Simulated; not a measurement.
The calculation used an electronic-structure code, DFT PBE, scalar-relativistic, plane waves, PAW. All cells share a 420 eV cutoff and Γ-centred k meshes spaced at most about 0.3 Å⁻¹ (about 0.25 or finer for metals, 2π included). Collinear spin in cells that started with moments and kept them past the coarse steps, no spin elsewhere.

Temperature and zero-point effects are left out.

Two forms of NbRu2N3 were relaxed alike.

A. (site moments Nb -0.9; Ru -0.1 μB)

```
Nb Ru N
1.0
     3.92853    0.00000    0.00000
     0.00000    3.92853    0.00000
     0.00000    0.00000    5.06523
Nb Ru N
1 2 3
Cartesian
  1.9643 1.9643 2.5326
  0.0000 0.0000 0.0000
  1.9643 1.9643 0.0000
  0.0000 1.9643 0.0000
  1.9643 0.0000 0.0000
  0.0000 0.0000 2.5326
```

B. (no spin)

```
Nb Ru N
1.0
     5.06032    0.00000    0.00000
    -2.53016    4.38236    0.00000
     0.00000    0.00000    2.96638
Nb Ru N
1 2 3
Direct
  0.00000 0.00000 0.00000
  0.66667 0.33333 0.00000
  0.33333 0.66667 0.00000
  0.50000 0.50000 0.50000
  0.50000 0.00000 0.50000
  0.00000 0.50000 0.50000
```

**Question.** Which would you expect to be lower, and how large is the difference?

**Answer.** B is lower, by 189 meV/atom. A has space group P4/mmm (No. 123), 13.0 Å³/atom and no gap on its mesh; B has space group P6/mmm (No. 191), 11.0 Å³/atom and no gap. Counting N atoms around Nb and Ru (those within 1.25 times the shortest such distance or 1.15 times the sum of covalent radii, 1.27 where that leaves under three; a plus sign parts nearer from farther groups; the shortest distance is added where it exceeds 1.18 times the sum of covalent radii), A has Nb 4+8 from 2.8 Å, Ru 4 and B has Nb 12 from 2.9 Å, Ru 6. Their magnetic states differ too. The denser one is the lower, and pressure would at first widen the difference. Even the lower one lies +0.98 eV/atom against the reference forms of the elements (uncorrected), so neither is stable at this level. Both come from invented guesses. A third cell relaxed alike, in Cmmm, lies 0.81 eV/atom below the lower of the two.

The magnetic state reached may not be the lowest. Cells relaxed within their symmetry can be saddle points. Some structure types and database cells were kept out of the candidates from the start, so a known form may be missing.

Cost: 3 of the runs behind this (PBE cell relaxation; inputs of 6 atoms) needed 4.8 to 11 min of wall time each, on one thread of Intel Xeon at 2.5 GHz (Skylake/Cascade Lake). Launch command: `dft run input.yaml --threads 1 --pin off --max-ram 2560MiB --backend cpu --events-out ev --progress --plain --runs-dir out`. The hosts were shared with other jobs. The program was a development build.
